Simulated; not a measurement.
Hg2O: a bulk modulus from differences

It was reached by relaxing an invented guess, and it needn't be the stable form of this composition.

All numbers below come from DFT PBE, scalar-relativistic, plane waves, PAW. Settings of the last relaxation (3-atom cell): 420 eV, 10×10×8 k points, Gaussian smearing of 0.10 eV, no spin polarisation.

```cif
data_structure
_symmetry_space_group_name_H-M 'P 1'
_symmetry_Int_Tables_number 1
_cell_length_a 3.6425
_cell_length_b 3.6425
_cell_length_c 5.2025
_cell_angle_alpha 98.718
_cell_angle_beta 98.718
_cell_angle_gamma 88.645
_cell_volume 67.44
loop_
_atom_site_label
_atom_site_type_symbol
_atom_site_fract_x
_atom_site_fract_y
_atom_site_fract_z
_atom_site_occupancy
Hg1 Hg 0.08691 0.28372 0.71495 1
Hg2 Hg 0.71628 0.91309 0.28505 1
O1 O 0.56663 0.43337 0.00000 1
```

The cell was set to several volumes, with shape and atoms relaxed at each where symmetry leaves them free. Pressure is positive in compression, and energies count from the lowest row. No row has a gap on its mesh.

```
row  V (Å³/atom)  P (GPa)  ΔE (meV/atom)
  1       19.782     3.28           23.3
  2       20.457        ?              ?
  3       21.131     1.33            4.9
  4       21.805     0.63            1.2
  5       22.480     0.00            0.0
  6       23.154    -0.53            1.0
  7       23.829    -0.87            3.8
```

Problem. Find B = −V·ΔP/ΔV from rows 4 and 6 and from rows 1 and 3, and from the two its slope B′ and its value B0 at zero pressure.

Solution. Rows 4 and 6 give −(21.805 + 23.154)/2 × (-0.53 − (0.63))/(23.154 − 21.805) = 19.3 GPa at a mean pressure of 0.05 GPa. Rows 1 and 3 give −(19.782 + 21.131)/2 × (1.33 − (3.28))/(21.131 − 19.782) = 29.6 GPa at a mean pressure of 2.30 GPa. So B′ = (29.6 − 19.3)/(2.30 − (0.05)) = 4.58 and B0 = 19.3 − 4.58 × (0.05) = 19.1 GPa. A third-order Birch–Murnaghan fit to all the energies gives B0 = 17.2 GPa and B′ = 6.1.

Problem. Estimate the pressure and energy of row 2.

Solution. From row 5, V0 = 22.480 × (1 + (0.00)/19.1) = 22.480 Å³/atom. Murnaghan's form P = (B0/B′)·[(V0/V)^B′ − 1] gives (19.1/4.58) × [(22.480/20.457)^4.58 − 1] = 2.25 GPa; the computed pressure is 2.21 GPa, so the estimate is off by +0.04 GPa. The work of compression from row 3, with the mean of the two pressures, gives ΔE = 4.9 + (2.25 + 1.33)/2 × (21.131 − 20.457)/160.2 × 1000 = 12.4 meV/atom (1 eV/Å³ = 160.2 GPa); the computed value is 12.1 meV/atom.

No dispersion correction is applied, so the spacing and binding between layers, chains or molecules are poorly described. Spin–orbit coupling, which can matter for Hg, is left out. All volumes keep the k mesh of the relaxed cell. A later test with randomly moved atoms came back to the same energy, though modes that don't fit the test's cell weren't probed.

Run times: 8 of the runs behind this (inputs of 3 atoms; 1 unconverged or failed) lasted 66 s to 15 min of wall time each (median 5.5 min), on one thread of Arm Neoverse V1. For example: PBE fixed-volume relaxation (6 runs), 5 to 8.7 min each; PBE cell relaxation, 15 min. Launch command: `dft run input.yaml --threads 1 --pin off --max-ram 2560MiB --backend cpu --events-out ev --progress --plain --runs-dir out`. The times give a sense of scale, and aren't a controlled comparison. The hosts were shared, so the times are rough. The program was a development build.
